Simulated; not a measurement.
# TaSi3: from a trial structure to a relaxed crystal

These are results of an electronic-structure code, DFT PBE, scalar-relativistic, plane waves, PAW, not measurements. Cutoff 420 eV, Γ-centred k mesh, Gaussian smearing, no spin polarisation in the final step.

TaSi3 was placed on the BiF3 (D0_3) structure type (Fm-3m, No. 225), with Ta in place of Bi, Si in place of F, at a guessed volume.

```
Ta Si
1.0
     0.00000    3.27242    3.27242
     3.27242    0.00000    3.27242
     3.27242    3.27242    0.00000
Ta Si
1 3
Direct
  0.00000 0.00000 0.00000
  0.50000 0.50000 0.50000
  0.25000 0.25000 0.25000
  0.75000 0.75000 0.75000
```

Cell and atoms relax at zero pressure; the relaxation can't lower the symmetry of the start. After a coarse first stage the cell is made exact in the group found at 0.06 Å.

Energies over the elements count from the elements' standard structures at the same level, with no empirical corrections.

**Question.** Which crystal results?

**Answer.** It keeps Fm-3m (No. 225). The result has the BiF3 (D0_3) structure. Conventional cell: a = 6.260 Å. Ta has 8 Si at 2.71 Å and 6 Si at 3.13 Å; Si on Wyckoff site b (1 atom of the primitive cell) has 8 Si at 2.71 Å and 6 Ta at 3.13 Å; Si on Wyckoff site c (2 atoms of the primitive cell) is coordinated by 4 Si at 2.71 Å, 4 Ta at 2.71 Å and 6 Si at 3.13 Å.

```
Ta Si
1.0
     0.00000    3.12993    3.12993
     3.12993    0.00000    3.12993
     3.12993    3.12993    0.00000
Ta Si
1 3
Direct
  0.00000 0.00000 0.00000
  0.50000 0.50000 0.50000
  0.25000 0.25000 0.25000
  0.75000 0.75000 0.75000
```

**Question.** What are its volume, energy, density and gap?

**Answer.** The volume per atom is 15.33 Å³, the density is 7.18 g/cm³ and the energy over the elements is 0.46 eV/atom. The gap on the 12×12×12 mesh is 0 eV (a metal).

The final run used a 12×12×12 mesh on its 4-atom cell and 0.10 eV smearing. For metals, differences of a few meV/atom aren't resolved. Spin–orbit coupling is left out. Symmetry constrained the relaxation, so the result can be a saddle point.

Cost: 4 runs of about 0.48 core-minutes in all, on Arm Neoverse V1 (shared hosts).